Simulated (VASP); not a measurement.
Set up this calculation in VASP 6.6.1, as the native input.

| Item | Value |
| --- | --- |
| Task | single point |
| Functional | PBE |
| Potentials or basis | VASP PAW PBE potentials, release 64 (Cr_pv, Te) |
| Cutoff | 520 eV |
| k mesh | 6 × 12 × 8 |
| Occupations | fermi-dirac, width 0.05 eV |
| Spin | collinear spin, antiferromagnetic start |
| Starting moments | [3.0, -3.0, 0.0, 0.0, 0.0, 0.0] μB |
| Hubbard terms | Cr d U = 2 eV |
| Further INCAR settings | ALGO = Fast; EDIFF = 1e-07 |

The structure of CrTe2 lies in POSCAR:

```
CrTe2
1.0
    7.6200000000      0.0000000000      0.0000000000
   -1.9050000000      3.2995567884      0.0000000000
    0.0000000000      0.0000000000      6.1300000000
Cr Te
2 4
Direct
    0.0000000000      0.0000000000      0.0000000000
    0.5000000000      0.0000000000      0.0000000000
    0.1666666667      0.6666666667      0.2530000000
    0.6666666667      0.6666666667      0.2530000000
    0.3333333333      0.3333333333      0.7470000000
    0.8333333333      0.3333333333      0.7470000000
```

The cell was built by a generator and isn't the measured one.

One way to write it, as run:

INCAR

```
PREC = Accurate ; ENCUT = 520
EDIFF = 1E-7 ; ISMEAR = -1
SIGMA = 0.05 ; LREAL = False
LASPH = True ; NELM = 150
ALGO = Fast ; ISIF = 2
LWAVE = False ; LCHARG = True
ISPIN = 2 ; MAGMOM = 3 -3 0 0 0 0
LORBIT = 11 ; LMAXMIX = 4
LDAU = True ; LDAUTYPE = 2
LDAUL = 2 -1 ; LDAUU = 2 0
LDAUJ = 0 0 ; LDAUPRINT = 1
GGA = PE ; LELF = True
LVHAR = True
```

KPOINTS

```
Automatic mesh
0
Gamma
  6 12 8
```

Potentials or basis: VASP PAW PBE potentials, release 64 (Cr_pv, Te).

Command:

```console
$ cat potpaw_PBE.64/Cr_pv/POTCAR potpaw_PBE.64/Te/POTCAR > POTCAR
$ mpirun -np 1 vasp_std > vasp.out
```

It gave:

| Quantity | Value |
| --- | --- |
| Pressure | 3.0 GPa |
| Largest force | 0.379 eV/Å |
| Band gap on the k mesh | none (metal or under the smearing width) |
| Net moment | 0.00 μB per cell |
| Site moments | Cr +3.04, -3.04; Te -0.04, +0.04 μB |
| Valence electrons inside the program's atomic spheres | Cr 10.67; Te 3.39 |

Caveat: this functional lacks dispersion, which binds the layers, so the pressure and a relaxed spacing across them are unreliable; the U is typed as a test and isn't derived for this compound.

Run time: 29 min on 1 thread of Intel(R) Xeon(R) Platinum 8375C CPU @ 2.90GHz (Ice Lake) (shared host), peak memory 1.1 GiB.
